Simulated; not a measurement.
input.yaml

```yaml
crystal:
  lattice:
    - [0.0, 2.180529082, 2.180529082]
    - [2.180529082, 0.0, 2.180529082]
    - [2.180529082, 2.180529082, 0.0]
  atoms:
    - { symbol: Ge, position: [0.0, 0.0, 0.0] }
hamiltonian:
  xc: pbesol
  pseudopotentials:
    kind: paw
    paw:
      Ge: "pseudopotentials/Ge.paw"
basis:
  ecutwfc: 420
  fft_grid_basis: typed
kpoints:
  mp_grid: { grid: [15, 15, 15], shift: [0, 0, 0] }
magnetization:
  spin_polarized: false
scf:
  occupations: { method: fermi_dirac, width: 0.1 }
  lower_state_search: "off"
output:
  stress: true
```

and its output:

```
Warning: the record states the generating functional pbe (its physics header spells it `PBE`), which answers neither for hamiltonian.xc's functional nor for the pbesol family's — results may be inconsistent (PPs are generated against a specific XC)
Engine: dft, aarch64-unknown-linux-gnu
Pseudopotentials: kind: paw
Pseudopotential: Ge, paw, valence charge 14, recommended cutoff 420 eV (normal) 
Functional definition: PBEsol
  exchange = pbesol_x
  correlation = pbesol_c
Crystal: 1 atoms, lattice volume = 20.736 Å³
Basis set: ecut = 420 eV, 411 PW (Γ)
Bands: 11, of which v1, the nominal top of the filled ones, is band 7 counted from 1 (6 counted from 0)
Symmetry: 48 space group operations
Space group: Fm-3m (ITA 225), of the structure as read, at distance tolerance 2.7e-5 Å
k-points: 120 of 3375
Non-local potential: Ge, projectors of the file, l = 0: 2, l = 1: 2, l = 2: 3, l = 3: 1
PAW form: soft (Blöchl's): semilocal exchange-correlation on the pseudo side does not see the compensation charge
PAW frozen core: Ge, regenerated for the run's functional, and the local potential with it (the file was generated under x = pbe(κ = 0.804, μ = 0.2195149727645171), c = pbe(β = 0.06672455060314922))
PAW one-centre angular grid: Ge, 590 points (default); XC on 64 Gauss nodes
Initial density: superposition of atomic densities (neutral atoms: chi_scale 0, normalization atom), corrected by the library's trained network
Initial wavefunctions: pseudopotential atomic-orbital guess
Functional: x = pbesol(κ = 0.804, μ = 0.12345679012345678), c = pbesol(β = 0.046)
SCF iter   1: F=—  HF=-4253.183086 eV  |F-HF|=—  |Δ(HF+E_count)|=         —  Δρ=1.45e-3  dr2=1.66e-4  ethr=1.77e-3  ⟨swp⟩=5.0  Hψ=7449  notcnv=0
SCF iter   2: F=—  HF=-4253.182729 eV  |F-HF|=—  |Δ(HF+E_count)|=   3.57e-4  Δρ=5.96e-4  dr2=3.88e-5  ethr=1.19e-6  ⟨swp⟩=2.0  Hψ=3025  notcnv=0
SCF iter   3: F=—  HF=-4253.182724 eV  |F-HF|=—  |Δ(HF+E_count)|=   4.93e-6  Δρ=1.32e-4  dr2=2.84e-6  ethr=2.77e-7  ⟨swp⟩=2.0  Hψ=1905  notcnv=0
SCF iter   4: F=—  HF=-4253.182724 eV  |F-HF|=—  |Δ(HF+E_count)|=   1.53e-7  Δρ=7.85e-5  dr2=1.05e-6  ethr=2.03e-8  ⟨swp⟩=2.0  Hψ=2134  notcnv=0
iter 5 did not close the SCF: its close was put off for the readings that it lacked (scf_convergence_deferred on its scf_iter line)
SCF iter   5: F=-4253.182723 eV  HF=-4253.182723 eV  |F-HF|=8.69e-8  |Δ(HF+E_count)|=   9.24e-7  Δρ=1.42e-5  dr2=4.19e-8  ethr=7.47e-9  ⟨swp⟩=2.0  Hψ=2134  notcnv=0
SCF iter   6: F=-4253.182723 eV  HF=-4253.182723 eV  |F-HF|=6.25e-10  |Δ(HF+E_count)|=   3.86e-8  Δρ=1.28e-6  dr2=4.51e-10  ethr=2.99e-10  ⟨swp⟩=2.0  Hψ=4298  notcnv=0
SCF 1 converged in 6 iterations: F = -4253.182723 eV  dr2 = 4.51e-10
SCF converged after 6 iterations
Free energy (F): -4253.182723 eV
Harris-Foulkes:  -4253.182723 eV  (|F-HF|=6.25e-10)
Internal energy: -4253.169057 eV  (E = F + TS)
E sigma→0 (E₀):  -4253.175890 eV
Entropy (-TS):   -0.013666 eV (-13.666 meV/atom)
Fermi energy:    9.717923 eV
--- Per-component energies (eV) ---
  E_band       = -132.306894
  E_kinetic    = 109.071065
  E_local      = -2204.373819  (includes V_loc(G=0)·N_el)
  E_nonlocal   = 415.900043
  E_hartree    = 958.109142
  E_xc         = -74.466312
  E_vxc        = -63.902557  (∫ρ·V_xc dr)
  E_paw        = -1974.742922  (= ΣΔE_a)
  E_vpaw       = -305.219117  (= ΣTr[D̂ρ^β])
  E_aug_tail   = 0.000255  (compensation charges beyond the density's cutoff)
  E_ewald      = -1483.584447
  E_core_change = 0.917936  (= ΣΔE_core)
  E_smearing   = -0.013666  (= −TS)
  E_closure    = 0.000000  (closes the sum)
  Σ components = -4253.182723   (vs F -4253.182723, Δ=0.00e0)
--- Stress (GPa, compression-positive) ---
       -6.267078      -0.000000      -0.000000
       -0.000000      -6.267078       0.000000
       -0.000000       0.000000      -6.267078
  P = ⅓ Tr σ = -6.2671 GPa (-62.671 kbar)
```

Time and hardware: the PBEsol equation of state behind this took 0.95 s on 2 threads of Arm Neoverse V2. The host was shared, so the time is rough. The program was a development build.
